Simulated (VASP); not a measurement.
# Si5Ge3 (Cmm2) in VASP: further runs, part 2 of 2

VASP 6.6.1. The steps go on from the part before.

## 3. Relaxation of cell and atoms, PBEsol

INCAR

```
SYSTEM = Si5Ge3
PREC = Accurate
ENCUT = 600
EDIFF = 1E-7
ISMEAR = 0
SIGMA = 0.03
LREAL = .FALSE.
LASPH = .TRUE.
NELM = 80
ALGO = Normal
ISIF = 3
LWAVE = .FALSE.
LCHARG = .FALSE.
GGA = PS
IBRION = 2
NSW = 90
EDIFFG = -0.005
KPAR = 4
```

KPOINTS

```
regular mesh
0
G
  6 6 6
  0 0 0
```

POSCAR

```
Si5Ge3                                  
1.0
    5.5152889561     -0.0017785724      0.0000000000
    0.0017785724     -5.5152889561      0.0000000000
    0.0000000000      0.0000000000     -5.5142708645
  Ge              Si            
     3     5
Direct
     0.7528669933440292    0.7471330066559708    0.7471440612068309
     0.2471330066559707    0.2528669933440293    0.7471440612068309
     0.5000000000000000    0.0000000000000000    0.0056159064651900
     0.2473475587503285    0.7473475587503283    0.2526207144392147
     0.7526524412496717    0.2526524412496716    0.2526207144392147
     1.0000000000000000    0.5000000000000000    0.0051608644848051
     1.0000000000000000    0.0000000000000000    0.4948468388789570
     0.5000000000000000    0.5000000000000000    0.4948468388789570
```

Potentials or basis: VASP PAW PBE potentials, release 64 (Ge_d, Si).

Launch:

```bash
$ cat potpaw_PBE.64/Ge_d/POTCAR potpaw_PBE.64/Si/POTCAR > POTCAR
$ mpirun -np 4 vasp_std > vasp.out
```

OUTCAR:

```text
SYSTEM = Si5Ge3
   PREC = Accurate
   ENCUT = 600
   EDIFF = 1E-7
   ISMEAR = 0
   LREAL = .FALSE.
   LASPH = .TRUE.
   NELM = 80
   ISIF = 3
   GGA = PS
   IBRION = 2
   NSW = 90
   EDIFFG = -0.005

 ion  position               nearest neighbor table
   1  0.753  0.747  0.747-   6 2.40   7 2.40   8 2.40   3 2.43
   2  0.247  0.253  0.747-   6 2.40   7 2.40   8 2.40   3 2.43
   3  0.500  0.000  0.006-   4 2.40   5 2.40   1 2.43   2 2.43
   4  0.247  0.747  0.253-   7 2.36   8 2.36   6 2.36   3 2.40
   5  0.753  0.253  0.253-   7 2.36   8 2.36   6 2.36   3 2.40
   6  0.000  0.500  0.005-   4 2.36   5 2.36   1 2.40   2 2.40
   7  0.000  0.000  0.495-   4 2.36   5 2.36   1 2.40   2 2.40
   8  0.500  0.500  0.495-   4 2.36   5 2.36   1 2.40   2 2.40

  LATTYP: Found a base centered orthorhombic cell.
 ALAT       =     7.7972811609
 B/A-ratio  =     1.0006451688
 C/A-ratio  =     0.7072043127

  Lattice vectors:

 A1 = (  -0.0017785724,   5.5152889561,   0.0000000000)
 A2 = (   5.5152889561,  -0.0017785724,   0.0000000000)
 A3 = (   0.0000000000,   0.0000000000,  -5.5142708645)

Analysis of symmetry for initial positions (statically):
=====================================================================
 Subroutine PRICEL returns:
 Original cell was already a primitive cell.

 Routine SETGRP: Setting up the symmetry group for a
 base centered orthorhombic supercell.

 Subroutine GETGRP returns: Found  4 space group operations
 (whereof  2 operations were pure point group operations)
 out of a pool of  8 trial point group operations.

The static configuration has the point symmetry C_2 .
 The point group associated with its full space group is C_2v.

Analysis of symmetry for dynamics (positions and initial velocities):
=====================================================================
 Subroutine PRICEL returns:
 Original cell was already a primitive cell.

 Routine SETGRP: Setting up the symmetry group for a
 base centered orthorhombic supercell.

 Subroutine GETGRP returns: Found  4 space group operations
 (whereof  2 operations were pure point group operations)
 out of a pool of  8 trial point group operations.

The dynamic configuration has the point symmetry C_2 .
 The point group associated with its full space group is C_2v.

 Subroutine INISYM returns: Found  4 space group operations
 (whereof  2 operations are pure point group operations),
 and found     1 'primitive' translations

----------------------------------------------------------------------------------------

[... 143 lines left out ...]

--------------------------------------- Ionic step        1  -------------------------------------------

 number of electron      62.0000000 magnetization

 Free energy of the ion-electron system (eV)
  ---------------------------------------------------
  ext. energy  EPLUGINS =         0.00000000
  ---------------------------------------------------
  free energy    TOTEN  =       -43.46504271 eV

  energy without entropy =      -43.46504271  energy(sigma->0) =      -43.46504271

------------------------ aborting loop because EDIFF is reached ----------------------------------------

  FORCE on cell =-STRESS in cart. coord.  units (eV):
  Direction    XX          YY          ZZ          XY          YZ          ZX
  --------------------------------------------------------------------------------------
  -------------------------------------------------------------------------------------
  Total       -0.0294557     -0.0294557     -0.0327097      0.0154485      0.0000000      0.0000000
  in kB       -0.2813557     -0.2813557     -0.3124372      0.1475617      0.0000000      0.0000000
  external PRESSURE =      -0.2917162 kB  Pullay stress =       0.0000000 kB

 VOLUME and BASIS-vectors are now :
 -----------------------------------------------------------------------------
  energy-cutoff  :      600.00
  volume of cell :      167.74
      direct lattice vectors                 reciprocal lattice vectors
     5.515288956 -0.001778572  0.000000000     0.181314182  0.000058470  0.000000000
     0.001778572 -5.515288956  0.000000000    -0.000058470 -0.181314182  0.000000000
     0.000000000  0.000000000 -5.514270865     0.000000000  0.000000000 -0.181347639

 POSITION                                       TOTAL-FORCE (eV/Angst)
 -----------------------------------------------------------------------------------
      4.15361     -4.12199     -4.11995        -0.000176     -0.000176      0.006927
      1.36346     -1.39507     -4.11995         0.000176      0.000176      0.006927
      2.75764     -0.00089     -0.03097        -0.000000      0.000000     -0.008325
      1.36552     -4.12228     -1.39302        -0.000080      0.000080      0.006426
      4.15155     -1.39479     -1.39302         0.000080     -0.000080      0.006426
      0.00089     -2.75764     -0.02846        -0.000000      0.000000     -0.005898
      0.00000      0.00000     -2.72872        -0.000000      0.000000     -0.006242
      2.75853     -2.75853     -2.72872         0.000000      0.000000     -0.006242
 -----------------------------------------------------------------------------------
    total drift:                               -0.000000      0.000000     -0.001761

  FREE ENERGIE OF THE ION-ELECTRON SYSTEM (eV)
  ---------------------------------------------------
  free  energy   TOTEN  =       -43.4650427139 eV

  energy  without entropy=      -43.4650427139  energy(sigma->0) =      -43.46504271

--------------------------------------- Ionic step        2  -------------------------------------------

 number of electron      62.0000000 magnetization

 Free energy of the ion-electron system (eV)
  ---------------------------------------------------
  ext. energy  EPLUGINS =         0.00000000
  ---------------------------------------------------
  free energy    TOTEN  =       -43.46504900 eV

  energy without entropy =      -43.46504900  energy(sigma->0) =      -43.46504900

 E-fermi :   5.5809     XC(G=0):  -9.8009

 val. band max:        5.4296738709   @ k =   0.0000   0.0000   0.0000
 cond. band min:       5.7453151458   @ k =   0.0000   0.0000   0.0000
 fundamental gap:      0.3156412748
 Fermi energy:         5.5808861736

 k-point     1 :       0.0000    0.0000    0.0000
  band No.  band energies     occupation
      1     -18.9917      2.00000
      2     -18.9533      2.00000
      3     -18.8850      2.00000
      4     -18.8832      2.00000
      5     -18.8777      2.00000
      6     -18.8266      2.00000
[... 949 lines left out ...]
     36       8.6920      0.00000
     37       8.8311      0.00000

 [... further k-points ...]
[... 5 lines left out ...]
  --------------------------------------------------------------------------------------
  -------------------------------------------------------------------------------------
  Total        0.0132566      0.0132566      0.0117394     -0.0279805      0.0000000      0.0000000
  in kB        0.1266943      0.1266943      0.1121943     -0.2674128      0.0000000      0.0000000
  external PRESSURE =       0.1218610 kB  Pullay stress =       0.0000000 kB

 VOLUME and BASIS-vectors are now :
 -----------------------------------------------------------------------------
  energy-cutoff  :      600.00
  volume of cell :      167.64
      direct lattice vectors                 reciprocal lattice vectors
     5.514309122 -0.001264453  0.000000000     0.181346390  0.000041583  0.000000000
     0.001264453 -5.514309122  0.000000000    -0.000041583 -0.181346390  0.000000000
     0.000000000  0.000000000 -5.513183172     0.000000000  0.000000000 -0.181383417

 POSITION                                       TOTAL-FORCE (eV/Angst)
 -----------------------------------------------------------------------------------
      4.15248     -4.12088     -4.11881        -0.000183     -0.000183     -0.003033
      1.36310     -1.39469     -4.11881         0.000183      0.000183     -0.003033
      2.75715     -0.00063     -0.03136         0.000000      0.000000      0.002215
      1.36489     -4.12141     -1.39243        -0.000232      0.000232     -0.003225
      4.15068     -1.39416     -1.39243         0.000232     -0.000232     -0.003225
      5.51494     -2.75842     -0.02874         0.000000      0.000000      0.003897
      5.51431     -0.00126     -2.72848         0.000000      0.000000      0.003202
      2.75779     -2.75779     -2.72848         0.000000      0.000000      0.003202
 -----------------------------------------------------------------------------------
    total drift:                               -0.000000      0.000000     -0.001729

  FREE ENERGIE OF THE ION-ELECTRON SYSTEM (eV)
  ---------------------------------------------------
  free  energy   TOTEN  =       -43.4650489957 eV

  energy  without entropy=      -43.4650489957  energy(sigma->0) =      -43.46504900

 reached required accuracy - stopping structural energy minimisation
```

Wall time 89 s (4 MPI ranks of Intel Xeon 6975P-C (Granite Rapids), shared host); peak memory 0.54 GiB.

Results:

* Free energy: -43.4650 eV
* Relaxed volume: 20.96 Å³/atom
* Relaxed cell: a = 5.514 Å, b = 5.514 Å, c = 5.513 Å, α = 90.00°, β = 90.00°, γ = 89.97°
* Space group after relaxing (to 0.05 Å): Cmm2 (No. 35)
* Energy gained by relaxing: 0.0 meV/atom
* Ionic steps: 2
* Pressure after relaxing: 0.0 GPa
* Largest force after relaxing: 0.004 eV/Å
* Band gap on the k mesh: 0.32 eV, direct

Forces in eV/Å, atoms in the order of the input:
```
Ge   0.000  0.000 -0.003
Ge   0.000  0.000 -0.003
Ge   0.000  0.000  0.002
Si   0.000  0.000 -0.003
Si   0.000  0.000 -0.003
Si   0.000  0.000  0.004
Si   0.000  0.000  0.003
Si   0.000  0.000  0.003
```

Final structure:
```xyz
8
Lattice="5.5143 -0.0013 0.0000 0.0013 -5.5143 0.0000 0.0000 0.0000 -5.5132" Properties=species:S:1:pos:R:3 pbc="T T T"
Ge    4.1525   -4.1209   -4.1188
Ge    1.3631   -1.3947   -4.1188
Ge    2.7572   -0.0006   -0.0314
Si    1.3649   -4.1214   -1.3924
Si    4.1507   -1.3942   -1.3924
Si    5.5149   -2.7584   -0.0287
Si    5.5143   -0.0013   -2.7285
Si    2.7578   -2.7578   -2.7285
```

Caveat: the PAW data sets were made with another functional, which shifts forces and pressure a little.
